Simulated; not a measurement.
**Energy, volume and coordination in Be3CdS2**

The calculation used DFT PBE, scalar-relativistic, plane waves, PAW. All cells share a 420 eV cutoff and Γ-centred k meshes spaced at most about 0.3 Å⁻¹ (about 0.25 or finer for metals, 2π included). No spin polarisation.

Temperature and zero-point effects are left out. Rows are sorted by volume; energies count from the lowest form computed. Coordination counts S atoms around Be and Cd (those within 1.25 times the shortest such distance or 1.15 times the sum of covalent radii; a plus sign parts nearer from farther groups; the shortest distance is added where it is long for a bond; a slash parts the counts of unlike sites). The table shows 6 of 8 forms computed.

| row | form | source | atoms | coordination | V (Å³/atom) | gap on mesh (eV) | ΔE (meV/atom) |
| --- | --- | --- | --- | --- | --- | --- | --- |
| 1 | P6/mmm | invented | 6 | Be 4, Cd 12 from 3.6 Å | 14.2 | 0 | 350 |
| 2 | P6/mmm | invented | 6 | Be 4, Cd 6 from 3.3 Å | 14.4 | 0 | 475 |
| 3 | R-3m | invented | 6 | Be 4 from 2.6 Å, Cd 6 | 15.3 | 0 | 392 |
| 4 | C2/m | invented | 6 | Be 2/4, Cd 2+8 from 3.2 Å | 15.9 | 0 | ? |
| 5 | Cmmm | invented | 6 | Be 1/4, Cd 8+4 from 3.5 Å | 16.0 | 0 | 360 |
| 6 | P2_12_12 | invented | 12 | Be 2/3, Cd 10 from 3.4 Å | 16.1 | 0.21 | 0 |

The cell of row 4:

```cif
data_structure
_symmetry_space_group_name_H-M 'P 1'
_symmetry_Int_Tables_number 1
_cell_length_a 5.7990
_cell_length_b 5.7990
_cell_length_c 3.2807
_cell_angle_alpha 104.455
_cell_angle_beta 104.455
_cell_angle_gamma 107.658
_cell_volume 95.26
loop_
_atom_site_label
_atom_site_type_symbol
_atom_site_fract_x
_atom_site_fract_y
_atom_site_fract_z
_atom_site_occupancy
Be1 Be 0.00000 0.50000 0.50000 1
Be2 Be 0.50000 0.00000 0.50000 1
Be3 Be 0.50000 0.50000 0.50000 1
Cd1 Cd 0.00000 0.00000 0.00000 1
S1 S 0.66226 0.33774 0.00000 1
S2 S 0.33774 0.66226 0.00000 1
```

Problem. Estimate the missing energy, and say where the row ranks.

Solution. 0.41 eV/atom, which puts it above row 3 and below row 2. Counting S atoms around Be and Cd, row 4 has Be 2/4, Cd 2+8 from 3.2 Å and the lowest form (row 6) has Be 2/3, Cd 10 from 3.4 Å.

An observed structure of this formula, if there is one, may be missing.

For metals, differences of a few meV/atom aren't resolved. Kohn–Sham gaps at this level usually fall short of measured ones. Cells relaxed within their symmetry can be saddle points. Some candidate types were left out of the draw beforehand, so a known form may be missing.
